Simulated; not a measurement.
TiTe:

```
CELL_PARAMETERS angstrom
0.00000 3.31060 3.31060
3.31060 0.00000 3.31060
3.31060 3.31060 0.00000
ATOMIC_POSITIONS crystal
Ti 0.00000 0.00000 0.00000
Te 0.25000 0.25000 0.25000
```

The cell comes from a database or a generator and needn't be the stable form of this composition.

| Item | Value |
| --- | --- |
| Program | unnamed code |
| Task | relaxation of cell and atoms |
| Functional | PBE0 |
| Potentials or basis | built-in PAW |
| Cutoff | 420 eV (not typed: the program's choice for these potentials) |
| k mesh | 4 × 4 × 4 |
| Occupations | fermi-dirac, width 0.05 eV |
| Spin | no spin polarisation |

At the start: volume 36.28 Å³/atom.

Q: How do energy, volume and symmetry change on relaxing?

A: It ends after 6 steps and the volume is 29.79 Å³/atom (-17.9 %); space group F-43m (No. 216, to 0.05 Å).

Step by step:
```csv
step,energy change (eV),largest force (eV/Å),volume (Å³)
1,0.0000,0.0000,72.57
2,-0.3638,0.0000,62.46
3,-0.3844,0.0000,58.34
4,-0.3894,0.0000,59.68
5,-0.3894,0.0000,59.58
6,-0.3870,0.0000,59.58
```

Final structure:
```xyz
2
Lattice="0.0000 3.1000 3.1000 3.1000 0.0000 3.1000 3.1000 3.1000 0.0000" Properties=species:S:1:pos:R:3 pbc="T T T"
Ti    0.0000    0.0000    0.0000
Te    1.5500    1.5500    1.5500
```

Caveat: the k mesh is coarse (spacing up to 0.41 Å⁻¹), so the values aren't converged, least of all with exact exchange; the volume moved by over 15 %; the plane-wave basis is chosen anew once the cell has moved, so the energies of steps on either side of that aren't comparable; the PAW data sets come from PBE, with cores solved anew for the run's functional, which leaves a small shift of forces and pressure.

Time and hardware: the PBE0 cell relaxation behind this (2 atoms in its input) took 92 s (wall time) on one NVIDIA H100 GPU, with 2 threads of AMD EPYC 7R13 (Zen 3). The host was shared, and the program was a development build.
